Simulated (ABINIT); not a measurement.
CuO:

```xyz
4
Lattice="3.1755 0.0000 0.0000 0.0000 3.1755 0.0000 0.0000 0.0000 4.6495" Properties=species:S:1:pos:R:3 pbc="T T T"
Cu    0.0000    0.0000    0.0000
Cu    1.5877    1.5877    0.0000
O     1.5877    0.0000    1.2414
O     0.0000    1.5877    3.4081
```

The cell was built by a generator and needn't be a form met in nature.

- Program: ABINIT 10.8.3 (patched build)
- Task: single point
- Functional: PBE
- Potentials or basis: JTH PAW PBE v2.0
- Cutoff: 707 eV
- k mesh: 8 × 8 × 6
- Occupations: fermi-dirac, width 0.05 eV
- Spin: no spin polarisation

On this cell: pressure 16.8 GPa; largest force 0.864 eV/Å; band gap on the k mesh none (metal or under the smearing width).

The same run follows on a disturbed copy (atoms moved at random, drawn with an rms of 0.05 Å):

```
CELL_PARAMETERS angstrom
3.17550 0.00000 0.00000
0.00000 3.17550 0.00000
0.00000 0.00000 4.64953
ATOMIC_POSITIONS crystal
Cu 0.99804 0.00095 0.99545
Cu 0.49965 0.50733 0.00178
O 0.50550 0.99608 0.26765
O 0.99782 0.50034 0.72497
```

Question: What does the disturbed cell give?

Answer: The energy (extrapolated to zero smearing) moves by +10.9 meV/atom; pressure 15.2 GPa; largest force 1.163 eV/Å; band gap on the k mesh none (metal or under the smearing width).

Forces in eV/Å, atoms in the order of the input:
```
Cu   0.110  0.194 -0.250
Cu  -0.053 -0.341  0.079
O   -0.067  0.117 -0.992
O    0.009  0.030  1.163
```

Stress tensor (GPa, compression positive):
```
 28.12   0.03  -0.26
  0.03  27.83   0.33
 -0.26   0.33 -10.27
```

Caveats: the run has no spin polarisation; semilocal functionals often make such compounds metallic where correlation or magnetic order opens a gap, which also shifts bond lengths; so large a pressure means that the cell lies far from this level's equilibrium, or that cutoff or potentials fall short (some runs).

Run times: of two timed runs behind this (PBE single point; inputs of 4 atoms), the shorter took 57 s of wall time and the longer 3.5 min, on 4 MPI ranks of Arm Neoverse V2. Launch command: `mpirun --bind-to none -np 4 abinit run.abi > log 2>&1`. The hosts were shared with other jobs.
